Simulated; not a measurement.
SnO₂ (fluorite): a single-point calculation (r2SCAN0). Cell and atoms come from a relaxation with r2SCAN.

Input (YAML):
```yaml
crystal:
  lattice:
    - [0.0, 2.5334667554, 2.5334667554]
    - [2.5334667554, 0.0, 2.5334667554]
    - [2.5334667554, 2.5334667554, 0.0]
  atoms:
    - { symbol: Sn, position: [0.0, 0.0, 0.0] }
    - { symbol: O, position: [0.25, 0.25, 0.25] }
    - { symbol: O, position: [0.75, 0.75, 0.75] }
kpoints:
  mp_grid: { grid: [6, 6, 6] }
  band_path:
    path:
      - [0.0, 0.0, 0.0]
      - [0.5, 0.0, 0.5]
      - [0.625, 0.25, 0.625]
      - [0.375, 0.375, 0.75]
      - [0.5, 0.5, 0.5]
      - [0.5, 0.25, 0.75]
      - [0.25, -0.5, -0.25]
    npoints: 1
hamiltonian:
  xc: r2scan0
scf:
  occupations: { method: fixed }
  n_extra_bands: 4
output:
  forces: true
  stress: true
  eigenvalues: true
```

Run as `dft run input.yaml --threads 2 --pin off --max-ram 2211MiB --backend cpu --events-out ev --progress --plain --runs-dir out`.

Q: What wall time did it need on 2 threads of Arm Neoverse V1, with other jobs on the host, load about 0.4 per core, and how much host memory at the peak?

A: About 64 s, with a peak of 1.3 GiB.

The output, standing remarks left out:
```
scf.n_extra_bands = 4 over 13 filled bands (N_el = 26.0): the run solves 17 bands
Pseudopotential: Sn, paw, valence charge 14, recommended cutoff 500 eV (meta_gga)
Pseudopotential: O, paw, valence charge 6, recommended cutoff 500 eV (meta_gga)
Functional definition: r2SCAN0
Crystal: 3 atoms, lattice volume = 32.522 Å³
Basis set: ecut = 500 eV, 869 PW (Γ)
Symmetry: 48 space group operations
Space group: Fm-3m (ITA 225)
k-points: 16 of 216
hybrid outer 1: dexx = +1.027e-2 eV, tail = 5.17e-5 eV
hybrid outer 2: dexx = +3.236e-7 eV, tail = 8.73e-9 eV, Δε = 3.62e-3 eV
NSCF: frozen V_eff on 7 k-points
hybrid SCF converged: 2 outer / 9 inner (+5 warm-up)
Free energy (F): -7174.271782 eV
Fermi energy:    10.053024 eV
--- Stress (GPa, compression-positive) ---
       -8.000127       0.000000       0.000000
        0.000000      -8.000127       0.000000
        0.000000       0.000000      -8.000127
  P = ⅓ Tr σ = -8.0001 GPa (-80.001 kbar)
```

The file bands.tsv (bands near the Fermi energy, numbered from 0, rounded):
```tsv
# k_distance	band_8	band_9	band_10	band_11	band_12	band_13	band_14	band_15	band_16
# fermi_ev = 10.053024
# [0, 0, 0] at k_distance = 0.000000
# [0.5, 0, 0.5] at k_distance = 1.240037
# [0.625, 0.25, 0.625] at k_distance = 1.678456
# [0.375, 0.375, 0.75] at k_distance = 2.437821
# [0.5, 0.5, 0.5] at k_distance = 3.197185
# [0.5, 0.25, 0.75] at k_distance = 4.074024
# [0.25, -0.5, -0.25] at k_distance = 6.034695
# levels_relative_to = fermi_ev
0.000	-3.228	-3.228	-1.467	-1.467	-1.467	2.813	10.100	10.100	10.100
1.240	-6.004	-6.004	-0.194	-0.194	-0.130	6.025	10.318	12.885	16.030
1.678	-5.688	-5.438	-1.579	-0.779	-0.175	7.142	11.978	12.254	14.629
2.438	-5.688	-5.438	-1.579	-0.779	-0.175	7.142	11.978	12.254	14.629
3.197	-4.204	-3.685	-3.685	-2.348	-2.348	7.868	10.892	13.870	13.870
4.074	-6.589	-3.414	-3.414	-0.349	0.024	7.478	11.787	13.121	13.121
6.035	-6.589	-3.414	-3.414	-0.349	0.024	7.478	11.787	13.121	13.121
```
In order the rows are Γ, X, U, K, L, W, W.

The r2SCAN0 gap is indirect, 2.79 eV (W to Γ), below the direct gap of 4.28 eV at Γ. Edges are sought over the mesh and the listed points. At this geometry r2SCAN0 finds -8.0 GPa, compression counted positive: its own equilibrium volume is smaller. The stress of a hybrid is loosely converged here.

These are computed values for a spin-unpolarised cell that may be hypothetical; none is a measurement.

Spin-orbit coupling is left out, which matters wherever the heavy atoms make up the band edges.

The meshes of the hybrids are coarse, so their gaps aren't converged to the digits shown.
